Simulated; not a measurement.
# ScBi, one cell by several methods

```xyz
4
Lattice="5.1291 0.0000 0.0000 -2.5645 4.4419 0.0000 0.0000 0.0000 5.9421" Properties=species:S:1:pos:R:3 pbc="T T T"
Sc    0.0000    2.9613   -0.3684
Sc    2.5645    1.4806    2.6026
Bi    0.0000    2.9613    2.6026
Bi    2.5645    1.4806    5.5737
```

Atom numbers follow the list: Sc1, Sc2, Bi3, Bi4.

The structure comes from a relaxation in the same program, started in the wurtzite type, and has space group P6_3/mmc. Whether it is a known phase or the ground state wasn't checked. The relaxation left the symmetry of that type.

Spin–orbit coupling is left out, though it moves levels of the heavy atoms by tenths of an eV or more.

All numbers are computed: DFT, PBE, PAW with the program's default frozen-core files, scalar-relativistic; DFT, PBE, all-electron PAW with datasets made for the crystal, scalar-relativistic; DFT, PBE, all-electron LAPW, scalar-relativistic.

For PAW: a Γ-centred 8×8×5 k mesh, Fermi–Dirac smearing of 0.03 eV, cutoff 420 eV, no spin polarisation. The crystal-made all-electron datasets (AE datasets) take a cutoff of 240 eV at this cell. LAPW targets a basis error of 1 meV/atom. The runs share mesh, smearing and spin set-up. Plane-wave (PAW) pressures include the program's estimate of the Pulay term.

Stress and pressure are positive in compression.

No spin–orbit coupling: at heavy atoms the gradients can be off by tens of per cent for that reason.

In a metal, gradients converge slowly with the k mesh: the values move by tens of per cent from one mesh to another, at times in sign, so only the comparison on one mesh counts.

Levels count from the Fermi level.

| quantity | PAW | AE datasets | LAPW |
| --- | --- | --- | --- |
| pressure (GPa) | 0.01 | 0.02 | 0.02 |
| highest filled level at M (eV) | -0.319 | -0.319 | -0.319 |
| lowest empty level at M (eV) | 0.236 | 0.235 | 0.235 |
| highest filled level at K (eV) | -0.086 | -0.086 | -0.086 |
| lowest empty level at K (eV) | 0.353 | 0.353 | 0.353 |
| highest filled level at A (eV) | -1.939 | -1.939 | -1.939 |
| lowest empty level at A (eV) | 1.313 | 1.313 | 1.313 |
| field gradient Vzz at Sc1 (10²¹ V/m²) | -2.25 | -2.30 | – |

PAW's pressure differs from the LAPW value by about 0.01 GPa or less.

Run times: 3 timed runs behind this (inputs of 4 atoms) took 34 s to 2.6 min of wall time each, on one thread of Arm Neoverse V1. Launch command: `dft run input.yaml --threads 1 --pin off --max-ram 4096MiB --backend cpu --events-out ev --progress --plain --runs-dir out`. The hosts were shared, so the times are rough. The program was a development build.
